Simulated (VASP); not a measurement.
MgBr2:

```xyz
3
Lattice="3.8274 0.0000 0.0000 -1.9137 3.3146 0.0000 0.0000 0.0000 6.2693" Properties=species:S:1:pos:R:3 pbc="T T T"
Mg    0.0000    0.0000    0.0000
Br    0.0000    2.2098    1.4998
Br    1.9137    1.1049    4.7695
```

The cell was built by a generator and needn't be a form met in nature.

Base run:

* Program: VASP 6.6.1
* Functional: LDA
* Potentials or basis: VASP PAW LDA potentials, release 64 (Mg, Br)
* Cutoff: 520 eV
* k mesh: 12 × 12 × 4
* Occupations: gaussian, width 0.01 eV
* Spin: no spin polarisation

Its results: band gap on the k mesh 4.02 eV, direct; pressure -1.9 GPa; largest force 0.163 eV/Å.

**Question.** The run is repeated on the same cell with these changes: functional from LDA to PBE; potentials or basis from VASP PAW LDA potentials, release 64 (Mg, Br) to VASP PAW PBE potentials, release 64 (Mg, Br). What comes out?

**Answer.** Band gap on the k mesh 4.35 eV, direct; pressure 1.6 GPa; largest force 0.037 eV/Å.

Caveats: this functional lacks dispersion, which binds the layers, so the pressure and a relaxed spacing across them are unreliable (some runs).

A k mesh can miss the band edges.

Wall times with 3 atoms in the input: PBE single point, 41 s; LDA single point, 47 s. They ran on one MPI rank of Intel Xeon 6975P-C (Granite Rapids). Launch command: `mpirun -np 1 vasp_std > vasp.out`. Each time covers all that its run computed. The hosts were shared, so the times are rough.
